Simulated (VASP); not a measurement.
# InP (F-43m) in VASP: notebook

InP is run at these levels: RPBE, LDA; tasks: single point, relaxation of cell and atoms.

Everything below comes from runs of VASP 6.6.1. Logs are shortened: lines on timing, memory, paths and dates and some standing lists are left out, and cuts for length are marked.

**Experimental background.**

A printed reference work, data compilation reports, for a bulk crystal of InP at 1.6 K: band gap 1.4236 eV (direct).

The runs below are set against these values where they give the same quantity.

**1. The cell of the first run**

Symmetry: F-43m, No. 216, cubic system. Conventional cell: a = 5.776 Å, b = 5.776 Å, c = 5.776 Å, α = 90.00°, β = 90.00°, γ = 90.00°. In (site symmetry -43m) has 4 P at 2.50 Å within 3.3 Å. Within 3.3 Å of P (site symmetry -43m) lie 4 In at 2.50 Å.

**2. Single point, RPBE**

The input, INCAR:

```
SYSTEM = InP
PREC     = Accurate       ! precision mode
ENCUT    = 500            ! plane-wave cutoff, eV
EDIFF    = 1E-6           ! SCF threshold, eV
ISMEAR   = 0              ! smearing method
SIGMA    = 0.01           ! smearing width, eV
LREAL    = .FALSE.        ! projectors in reciprocal space
LASPH    = .TRUE.         ! aspherical terms in the spheres
NELM     = 120            ! most SCF steps
ALGO     = Normal         ! electronic algorithm
ISIF     = 2              ! what is computed and relaxed
LWAVE    = .FALSE.        ! write WAVECAR
LCHARG   = .FALSE.        ! write CHGCAR
GGA      = RP             ! functional
NBANDS   = 16             ! bands
GGA_COMPAT= .FALSE.
```

The input, KPOINTS:

```
Automatic mesh
0
G
  10 10 10
  0 0 0
```

The input, POSCAR:

```
InP
1.0
    0.0000000000      2.8879290004      2.8879290004
    2.8879290004      0.0000000000      2.8879290004
    2.8879290004      2.8879290004      0.0000000000
In P
1 1
Direct
    0.0000000000      0.0000000000      0.0000000000
    0.7500000000      0.7500000000      0.7500000000
```

Potentials or basis: VASP PAW PBE potentials, release 64 (In_d, P).

Started as:

```bash
$ cat potpaw_PBE.64/In_d/POTCAR potpaw_PBE.64/P/POTCAR > POTCAR
$ mpirun -np 1 vasp_std > vasp.out
```

OUTCAR:

```text
SYSTEM = InP
   PREC = Accurate
   ENCUT = 500
   EDIFF = 1E-6
   ISMEAR = 0
   LREAL = .FALSE.
   LASPH = .TRUE.
   NELM = 120
   ISIF = 2
   GGA = RP

 ion  position               nearest neighbor table
   1  0.000  0.000  0.000-   2 2.50   2 2.50   2 2.50   2 2.50
   2  0.750  0.750  0.750-   1 2.50   1 2.50   1 2.50   1 2.50

  LATTYP: Found a face centered cubic cell.
 ALAT       =     5.7758580008

  Lattice vectors:

 A1 = (   0.0000000000,   2.8879290004,   2.8879290004)
 A2 = (   2.8879290004,   0.0000000000,   2.8879290004)
 A3 = (   2.8879290004,   2.8879290004,   0.0000000000)

Analysis of symmetry for initial positions (statically):
=====================================================================
 Subroutine PRICEL returns:
 Original cell was already a primitive cell.

 Routine SETGRP: Setting up the symmetry group for a
 face centered cubic supercell.

 Subroutine GETGRP returns: Found 24 space group operations
 (whereof 24 operations were pure point group operations)
 out of a pool of 48 trial point group operations.

The static configuration has the point symmetry T_d .

Analysis of symmetry for dynamics (positions and initial velocities):
=====================================================================
 Subroutine PRICEL returns:
 Original cell was already a primitive cell.

 Routine SETGRP: Setting up the symmetry group for a
 face centered cubic supercell.

 Subroutine GETGRP returns: Found 24 space group operations
 (whereof 24 operations were pure point group operations)
 out of a pool of 48 trial point group operations.

The dynamic configuration has the point symmetry T_d .

 Subroutine INISYM returns: Found 24 space group operations
 (whereof 24 operations are pure point group operations),
 and found     1 'primitive' translations

----------------------------------------------------------------------------------------

                                     Primitive cell

  volume of cell :      48.1714

  direct lattice vectors                    reciprocal lattice vectors
     0.000000000  2.887929000  2.887929000    -0.173134450  0.173134450  0.173134450
     2.887929000  0.000000000  2.887929000     0.173134450 -0.173134450  0.173134450
     2.887929000  2.887929000  0.000000000     0.173134450  0.173134450 -0.173134450

  length of vectors
     4.084148360  4.084148360  4.084148360     0.299877664  0.299877664  0.299877664

  position of ions in fractional coordinates (direct lattice)
[... 79 lines left out ...]
   EDIFF  = 0.1E-05   stopping-criterion for ELM
   LREAL  =      F    real-space projection
   EDIFFG = 0.1E-04   stopping-criterion for IOM
   NSW    =      0    number of steps for IOM
   IBRION =     -1    ionic relax: 0-MD 1-quasi-New 2-CG
   NFREE  =      0    steps in history (QN), initial steepest desc. (CG)
   ISIF   =      2    stress and relaxation
   ISYM   =      2    0-nonsym 1-usesym 2-fastsym
   POTIM  = 0.5000    time-step for ionic-motion
   TEBEG  =    0.0;   TEEND  =   0.0 temperature during run
   PSTRESS=    0.0 pullay stress
   NELECT =      18.0000    total number of electrons
   NUPDOWN=      -1.0000    fix difference up-down
   EMIN   =  10.00;   EMAX   =-10.00  energy-range for DOS
   EFERMI =   0.00;   METHOD = LEGACY
   ISMEAR =     0;   SIGMA  =   0.01  broadening in eV -4-tet -1-fermi 0-gaus
   EFERMI_NEDOS =   21; number of points for ismear=-14 and -15
   IALGO  =     38    algorithm
   IMIX   =      4    mixing-type and parameters
     AMIX     =   0.40;   BMIX     =  1.00
     AMIX_MAG =   1.60;   BMIX_MAG =  1.00
  volume/ion in A,a.u.               =      24.09       162.54
  Fermi-wavevector in a.u.,A,eV,Ry     =   1.179150  2.228271 18.917477  1.390395
  Thomas-Fermi vector in A             =   2.315466
   LORBIT       =      0    0 simple, 1 ext, 2 COOP (PROOUT), +10 PAW based schemes
   GGA     = RP    functional components
   LHFCALC =     F    Hartree Fock is set to
   AEXX    =    0.0000 exact exchange contribution
   IVDW    =     0    specifies the selected vdW correction
   LEPSILON=     F    determine dielectric tensor
   LRPA    =     F    only Hartree local field effects (RPA)
 non-spin polarized calculation
 Gauss-broadening in eV      SIGMA  =   0.01
  energy-cutoff  :      500.00
  volume of cell :       48.17
 maximum number of plane-waves:      1243
 NGX is ok and might be reduce to    30

 number of electron      18.0000006 magnetization

 Free energy of the ion-electron system (eV)
  ---------------------------------------------------
  ext. energy  EPLUGINS =         0.00000000
  ---------------------------------------------------
  free energy    TOTEN  =        -7.60053435 eV

  energy without entropy =       -7.60053435  energy(sigma->0) =       -7.60053435

 E-fermi :   5.8486     XC(G=0):  -9.3157

 val. band max:        5.7796742435   @ k =   0.0000   0.0000   0.0000
 cond. band min:       6.8631944326   @ k =   0.0000   0.0000   0.0000
 fundamental gap:      1.0835201891
 Fermi energy:         5.8485949378

 k-point     1 :       0.0000    0.0000    0.0000
  band No.  band energies     occupation
      1      -8.5162      2.00000
      2      -8.5162      2.00000
      3      -8.5162      2.00000
      4      -8.3426      2.00000
      5      -8.3426      2.00000
      6      -6.0168      2.00000
[... 433 lines left out ...]
      3      -8.4239      2.00000
      4      -8.3841      2.00000
      5      -8.3116      2.00000
      6      -4.2286      2.00000
[... 8 lines left out ...]
     15      16.4107      0.00000
     16      18.9107      0.00000

 [... further k-points ...]

------------------------ aborting loop because EDIFF is reached ----------------------------------------

  FORCE on cell =-STRESS in cart. coord.  units (eV):
  Direction    XX          YY          ZZ          XY          YZ          ZX
  --------------------------------------------------------------------------------------
  -------------------------------------------------------------------------------------
  Total        2.6559684      2.6559684      2.6559684     -0.0000000     -0.0000000      0.0000000
  in kB       88.3372664     88.3372664     88.3372664     -0.0000000     -0.0000000      0.0000000
  external PRESSURE =      88.3372664 kB  Pullay stress =       0.0000000 kB

 VOLUME and BASIS-vectors are now :
 -----------------------------------------------------------------------------
  energy-cutoff  :      500.00
  volume of cell :       48.17
      direct lattice vectors                 reciprocal lattice vectors
     0.000000000  2.887929000  2.887929000    -0.173134450  0.173134450  0.173134450
     2.887929000  0.000000000  2.887929000     0.173134450 -0.173134450  0.173134450
     2.887929000  2.887929000  0.000000000     0.173134450  0.173134450 -0.173134450

 POSITION                                       TOTAL-FORCE (eV/Angst)
 -----------------------------------------------------------------------------------
      0.00000      0.00000      0.00000        -0.000000     -0.000000     -0.000000
      4.33189      4.33189      4.33189         0.000000      0.000000      0.000000
 -----------------------------------------------------------------------------------
    total drift:                                0.000000      0.000000      0.000000

  FREE ENERGIE OF THE ION-ELECTRON SYSTEM (eV)
  ---------------------------------------------------
  free  energy   TOTEN  =        -7.6005343489 eV

  energy  without entropy=       -7.6005343489  energy(sigma->0) =       -7.60053435
```

stdout:

```text
POSCAR found type information on POSCAR InP
 POSCAR found :  2 types and       2 ions
 scaLAPACK will be used
 -----------------------------------------------------------------------------
|                                                                             |
|                                                                             |
|     You enforced a specific xc type in the INCAR file but a different       |
|     I HOPE YOU KNOW WHAT YOU ARE DOING!                                     |
|                                                                             |
 -----------------------------------------------------------------------------

 LDA part: xc-table for (Slater+PW92), standard interpolation
 POSCAR, INCAR and KPOINTS ok, starting setup
 FFT: planning ... GRIDC
 FFT: planning ... GRID_SOFT
 FFT: planning ... GRID
 WAVECAR not read
 entering main loop
```

Wall time 56 s (1 thread of Intel Xeon 8481C, shared host); peak memory 0.18 GiB.

Results:

- Free energy: -7.6005 eV
- Pressure: 8.8 GPa
- Band gap on the k mesh: 1.08 eV

Levels at points of the mesh, in eV from the valence-band top:
```csv
k point,band 5,band 6,band 7,band 8,band 9,band 10,band 11,band 12,band 13,band 14
"(0.00, 0.00, 0.00)",-14.12,-11.80,0.00,0.00,0.00,1.08,4.13,4.13,4.13,9.01
"(0.50, 0.00, 0.00)",-14.11,-9.93,-5.92,-1.03,-1.03,1.71,4.85,4.85,7.34,9.86
"(0.50, 0.50, 0.00)",-14.08,-9.23,-5.90,-2.45,-2.45,1.80,2.34,9.64,9.95,9.95
```

Caveat: the cell stands under pressure; the PAW data sets were made with another functional, which shifts forces and pressure a little; spin-orbit coupling is left out, which moves the levels of the heavy elements. RPBE gaps usually lie below the measured ones, often by a third to a half.

**3. Relaxation of cell and atoms, LDA, target pressure 18 GPa, at which the enthalpy is minimised**

This run uses another cell than the first one, of 22.80 Å³/atom.

The input, INCAR:

```
  PREC = Accurate
  ENCUT = 500
  EDIFF = 1E-7
  ISMEAR = 0
  SIGMA = 0.01
  LREAL = False
  LASPH = True
  NELM = 120
  ALGO = Normal
  ISIF = 3
  LWAVE = False
  LCHARG = False
  GGA = CA
  IBRION = 2
  NSW = 80
  EDIFFG = -0.001
  PSTRESS = 180.0
  GGA_COMPAT = False
  NELMIN = 4
```

The input, KPOINTS:

```
regular mesh
0
Gamma
  10 10 10
```

The input, POSCAR:

```
InP
1.0
    0.0000000000      2.8355250090      2.8355250090
    2.8355250090      0.0000000000      2.8355250090
    2.8355250090      2.8355250090      0.0000000000
In P
1 1
Direct
    0.0000000000      0.0000000000      0.0000000000
    0.7500000000      0.7500000000      0.7500000000
```

Potentials or basis: VASP PAW LDA potentials, release 64 (In_d, P).

Started as:

```bash
$ cat potpaw_LDA.64/In_d/POTCAR potpaw_LDA.64/P/POTCAR > POTCAR
$ mpirun -np 1 vasp_std > vasp.out
```

Run time: 2.5 min. Hardware: 1 thread of Intel Xeon 8481C, shared host; peak memory 0.17 GiB.

Results (log left out):

* Free energy: -9.2987 eV
* Relaxed volume: 20.84 Å³/atom
* Relaxed cell: a = 3.892 Å, b = 3.892 Å, c = 3.892 Å, α = 60.00°, β = 60.00°, γ = 60.00°
* Space group after relaxing (to 0.1 Å): F-43m (No. 216)
* Energy change on relaxing (the run minimises the enthalpy): +147.6 meV/atom
* Ionic steps: 7
* Pressure after relaxing: 18.0 GPa
* Band gap on the k mesh: 1.23 eV (least direct gap 1.50 eV)

The path:
```csv
step,energy change (eV),largest force (eV/Å),pressure (GPa),volume (Å³)
1,0.0000,0.0000,7.01,45.60
2,1.3693,0.0000,45.94,36.03
3,0.2775,0.0000,17.42,41.85
4,0.2932,0.0000,17.93,41.71
5,0.3017,0.0000,18.20,41.63
6,0.2865,0.0000,17.74,41.77
7,0.2952,0.0000,18.00,41.69
```

Final structure:
```
CELL_PARAMETERS angstrom
0.00000 2.75211 2.75211
2.75211 0.00000 2.75211
2.75211 2.75211 0.00000
ATOMIC_POSITIONS crystal
In 0.00000 0.00000 0.00000
P 0.75000 0.75000 0.75000
```

Levels at points of the mesh, in eV from the valence-band top:
```csv
k point,band 5,band 6,band 7,band 8,band 9,band 10,band 11,band 12,band 13
"(0.00, 0.00, 0.00)",-14.49,-13.03,0.00,0.00,0.00,1.50,3.88,3.88,3.88
"(0.50, 0.00, 0.00)",-14.46,-10.55,-6.99,-1.32,-1.32,1.76,4.65,4.65,7.12
"(0.50, 0.50, 0.00)",-14.42,-9.67,-6.79,-3.09,-3.09,1.23,2.00,10.26,10.67
```

Caveat: the cell is relaxed towards a set pressure, so the run minimises the enthalpy, not the energy; spin-orbit coupling is left out, which moves the levels of the heavy elements.

**4. Single point, LDA**

This run uses another cell than the first one, of 24.73 Å³/atom.

The input, INCAR:

```
SYSTEM = InP
PREC = Accurate
ENCUT = 500
EDIFF = 1E-6
ISMEAR = 0
SIGMA = 0.01
LREAL = .FALSE.
LASPH = .TRUE.
NELM = 120
ALGO = Normal
ISIF = 2
LWAVE = .FALSE.
LCHARG = .FALSE.
NBANDS = 16
GGA_COMPAT = .FALSE.
```

The input, KPOINTS:

```
regular mesh
0
G
  10 10 10
  0 0 0
```

The input, POSCAR:

```
InP
1.0
    0.0000000000      2.9135471588      2.9135471588
    2.9135471588      0.0000000000      2.9135471588
    2.9135471588      2.9135471588      0.0000000000
In P
1 1
Direct
    0.0000000000      0.0000000000      0.0000000000
    0.7500000000      0.7500000000      0.7500000000
```

Potentials or basis: VASP PAW LDA potentials, release 64 (In_d, P).

Started as:

```bash
$ cat potpaw_LDA.64/In_d/POTCAR potpaw_LDA.64/P/POTCAR > POTCAR
$ mpirun -np 1 vasp_std > vasp.out
```

OUTCAR:

```text
SYSTEM = InP
   PREC = Accurate
   ENCUT = 500
   EDIFF = 1E-6
   ISMEAR = 0
   LREAL = .FALSE.
   LASPH = .TRUE.
   NELM = 120
   ISIF = 2

 ion  position               nearest neighbor table
   1  0.000  0.000  0.000-   2 2.52   2 2.52   2 2.52   2 2.52
   2  0.750  0.750  0.750-   1 2.52   1 2.52   1 2.52   1 2.52

  LATTYP: Found a face centered cubic cell.
 ALAT       =     5.8270943176

  Lattice vectors:

 A1 = (   0.0000000000,   2.9135471588,   2.9135471588)
 A2 = (   2.9135471588,   0.0000000000,   2.9135471588)
 A3 = (   2.9135471588,   2.9135471588,   0.0000000000)

[... 640 lines left out ...]

  FORCE on cell =-STRESS in cart. coord.  units (eV):
  Direction    XX          YY          ZZ          XY          YZ          ZX
  --------------------------------------------------------------------------------------
  -------------------------------------------------------------------------------------
  Total        0.0031317      0.0031317      0.0031317      0.0000000      0.0000000      0.0000000
  in kB        0.1014369      0.1014369      0.1014369      0.0000000      0.0000000      0.0000000
  external PRESSURE =       0.1014369 kB  Pullay stress =       0.0000000 kB

 VOLUME and BASIS-vectors are now :
 -----------------------------------------------------------------------------
  energy-cutoff  :      500.00
  volume of cell :       49.46
      direct lattice vectors                 reciprocal lattice vectors
     0.000000000  2.913547159  2.913547159    -0.171612118  0.171612118  0.171612118
     2.913547159  0.000000000  2.913547159     0.171612118 -0.171612118  0.171612118
     2.913547159  2.913547159  0.000000000     0.171612118  0.171612118 -0.171612118

 POSITION                                       TOTAL-FORCE (eV/Angst)
 -----------------------------------------------------------------------------------
      0.00000      0.00000      0.00000         0.000000      0.000000      0.000000
      4.37032      4.37032      4.37032        -0.000000     -0.000000     -0.000000
 -----------------------------------------------------------------------------------
    total drift:                                0.000000      0.000000      0.000000

  FREE ENERGIE OF THE ION-ELECTRON SYSTEM (eV)
  ---------------------------------------------------
  free  energy   TOTEN  =        -9.6741570987 eV

  energy  without entropy=       -9.6741570987  energy(sigma->0) =       -9.67415710
```

OSZICAR:

```text
N       E                     dE             d eps       ncg     rms          rms(c)
DAV:   1     0.109055735577E+03    0.10906E+03   -0.83163E+03  1528   0.125E+03
DAV:   2    -0.283418200975E+01   -0.11189E+03   -0.10700E+03  1704   0.293E+02
DAV:   3    -0.991838004450E+01   -0.70842E+01   -0.70547E+01  1912   0.728E+01
DAV:   4    -0.101093154694E+02   -0.19094E+00   -0.19088E+00  1992   0.130E+01
DAV:   5    -0.101175710224E+02   -0.82556E-02   -0.82554E-02  2160   0.224E+00    0.598E+00
DAV:   6    -0.972302057435E+01    0.39455E+00   -0.58555E-01  2440   0.128E+01    0.355E+00
DAV:   7    -0.967956743477E+01    0.43453E-01   -0.14185E-01  2184   0.307E+00    0.119E+00
DAV:   8    -0.967433003843E+01    0.52374E-02   -0.13426E-02  1928   0.133E+00    0.380E-01
DAV:   9    -0.967412897658E+01    0.20106E-03   -0.10064E-03  2096   0.330E-01    0.181E-01
DAV:  10    -0.967415596987E+01   -0.26993E-04   -0.15528E-04  2248   0.179E-01    0.101E-01
DAV:  11    -0.967415936429E+01   -0.33944E-05   -0.34662E-05  2296   0.905E-02    0.612E-02
DAV:  12    -0.967415708994E+01    0.22744E-05   -0.49138E-06  1840   0.157E-02    0.991E-03
DAV:  13    -0.967415709870E+01   -0.87678E-08   -0.48248E-07  1080   0.392E-03
   1 F= -.96741571E+01 E0= -.96741571E+01  d E =-.332241E-49
```

stdout:

```text
POSCAR found type information on POSCAR InP
 POSCAR found :  2 types and       2 ions
 scaLAPACK will be used
 LDA part: xc-table for (Slater(with rela. corr.)+CA(PZ))
 , standard interpolation
 POSCAR, INCAR and KPOINTS ok, starting setup
 FFT: planning ... GRIDC
 FFT: planning ... GRID_SOFT
 FFT: planning ... GRID
 WAVECAR not read
 entering main loop
```

It took 33 s on 1 thread of Intel Xeon 8481C, shared host; peak memory 0.17 GiB.

What came out:

```yaml
Free_energy: -9.6742 eV
Pressure: 0.0 GPa
Band_gap_on_the_k_mesh: 0.61 eV
```

Levels at points of the mesh, in eV from the valence-band top:
| k point | band 6 | band 7 | band 8 | band 9 | band 10 | band 11 | band 12 | band 13 |
| --- | --- | --- | --- | --- | --- | --- | --- | --- |
| (0.00, 0.00, 0.00) | -11.67 | 0.00 | 0.00 | 0.00 | 0.61 | 3.96 | 3.96 | 3.96 |
| (0.50, 0.00, 0.00) | -9.85 | -5.92 | -1.02 | -1.02 | 1.37 | 4.71 | 4.71 | 6.93 |
| (0.50, 0.50, 0.00) | -9.16 | -5.94 | -2.42 | -2.42 | 1.57 | 2.12 | 9.10 | 9.55 |

Caveat: semilocal functionals underestimate gaps, and a narrow one can read as zero; spin-orbit coupling is left out, which moves the levels of the heavy elements.

**5. The runs side by side**

```csv
task,level,potentials or basis,cell,gap on the mesh (eV),pressure (GPa)
single point,RPBE,"VASP PAW PBE potentials, release 64 (In_d, P)","a = 4.084 Å, angles 60.0°, 2 atoms",1.08,8.8
relaxation of cell and atoms,LDA,"VASP PAW LDA potentials, release 64 (In_d, P)","relaxed to 18 GPa from a = 4.010 Å, angles 60.0°, 2 atoms",1.23,18.0
single point,LDA,"VASP PAW LDA potentials, release 64 (In_d, P)","a = 4.120 Å, angles 60.0°, 2 atoms",0.61,0.0
```

Alike in all rows: no spin polarisation; k mesh 10 × 10 × 10; cutoff (eV) 500; smearing gaussian 0.01 eV.

Caveats: spin-orbit coupling is left out, which moves the levels of the heavy elements; the cell stands under pressure (at least some runs); the PAW data sets were made with another functional, which shifts forces and pressure a little (at least some runs); the cell is relaxed towards a set pressure, so the run minimises the enthalpy, not the energy (at least some runs); semilocal functionals underestimate gaps, and a narrow one can read as zero (at least some runs).

Absolute energies hang on the potentials; compare differences alone.

**6. Against experiment**

Step 4. Against the measured gap of InP, 1.4236 eV (direct; 1.6 K; a printed reference work, data compilation), the calculated 0.61 eV is off by -0.82 eV. Spin-orbit coupling on In is left out. The value is that of LDA, without temperature or zero-point motion. Semilocal functionals fall short of measured gaps as a rule.
